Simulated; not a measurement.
Theory: DFT PBE, scalar-relativistic, plane waves, PAW. Settings: cutoff 420 eV, Γ-centred meshes spaced at most about 0.3 Å⁻¹, and about 0.25 Å⁻¹ or finer for metals (2π included), Gaussian smearing. No spin polarisation.

Each guess is relaxed in cell and atoms at zero pressure, on a coarse mesh first where it starts far from rest and then on a converged one. The steps can't lower the symmetry of the start, but it can rise. Energies are static (0 K, no zero-point motion).

Two unrelaxed guesses for Sn₂GeSe₂:

A.

```cif
data_structure
_symmetry_space_group_name_H-M 'P-6m2'
_symmetry_Int_Tables_number 187
_cell_length_a 4.4822
_cell_length_b 4.4822
_cell_length_c 8.7649
_cell_angle_alpha 90.000
_cell_angle_beta 90.000
_cell_angle_gamma 120.000
_cell_volume 152.50
loop_
_atom_site_label
_atom_site_type_symbol
_atom_site_symmetry_multiplicity
_atom_site_Wyckoff_symbol
_atom_site_fract_x
_atom_site_fract_y
_atom_site_fract_z
_atom_site_occupancy
Sn1 Sn 2 g 0.00000 0.00000 0.70553 1
Ge1 Ge 1 e 0.66667 0.33333 0.00000 1
Se1 Se 1 f 0.66667 0.33333 0.50000 1
Se2 Se 1 c 0.33333 0.66667 0.00000 1
```

B.

```cif
data_structure
_symmetry_space_group_name_H-M 'P6/mmm'
_symmetry_Int_Tables_number 191
_cell_length_a 4.5088
_cell_length_b 4.5088
_cell_length_c 7.4062
_cell_angle_alpha 90.000
_cell_angle_beta 90.000
_cell_angle_gamma 120.000
_cell_volume 130.39
loop_
_atom_site_label
_atom_site_type_symbol
_atom_site_symmetry_multiplicity
_atom_site_Wyckoff_symbol
_atom_site_fract_x
_atom_site_fract_y
_atom_site_fract_z
_atom_site_occupancy
Sn1 Sn 2 d 0.33333 0.66667 0.50000 1
Ge1 Ge 1 a 0.00000 0.00000 0.00000 1
Se1 Se 2 c 0.33333 0.66667 0.00000 1
```

Question: Which guess leads to the lower structure, and by how much?

Answer: A ends lower, by 164 meV/atom. A: P-6m2 at 30.5 Å³/atom → P-6m2 at 26.5 Å³/atom; B: P6/mmm at 26.1 Å³/atom → P6/mmm at 27.3 Å³/atom. Counting Ge or Se atoms around Sn (for each partner element, those within 1.25 times its shortest distance or 1.15 times the sum of covalent radii, where it is the nearest in units of that sum or under 1.3; the shortest distance is added where it is long for a bond), the end of A has Sn 9 from 3.2 Å and the end of B has Sn 2. End of A. Conventional cell: a = 4.986 Å, c = 6.153 Å. Sn is surrounded by 2 Sn at 3.02–3.14 Å, 6 Se at 3.25–3.28 Å and 3 Ge at 3.28 Å; Ge is surrounded by 3 Se at 2.88 Å, 2 Se at 3.08 Å and 6 Sn at 3.28 Å; Se on its first site is surrounded by 2 Ge at 3.08 Å and 6 Sn at 3.25 Å; 1 more site not described. End of B. Conventional cell: a = 5.234 Å, c = 5.744 Å. Around Sn lie 2 Se at 2.87 Å and 3 Sn at 3.02 Å; Ge is surrounded by 6 Se at 3.02 Å; Se has 2 Sn at 2.87 Å, 3 Ge at 3.02 Å and 3 Se at 3.02 Å.

Ends held by symmetry can be saddle points. Neither end is the lowest form computed: that has space group P-3m1 (No. 164) and lies 154 meV/atom below the better end. Some types were kept out of the candidates beforehand, so the set may lack a known form.
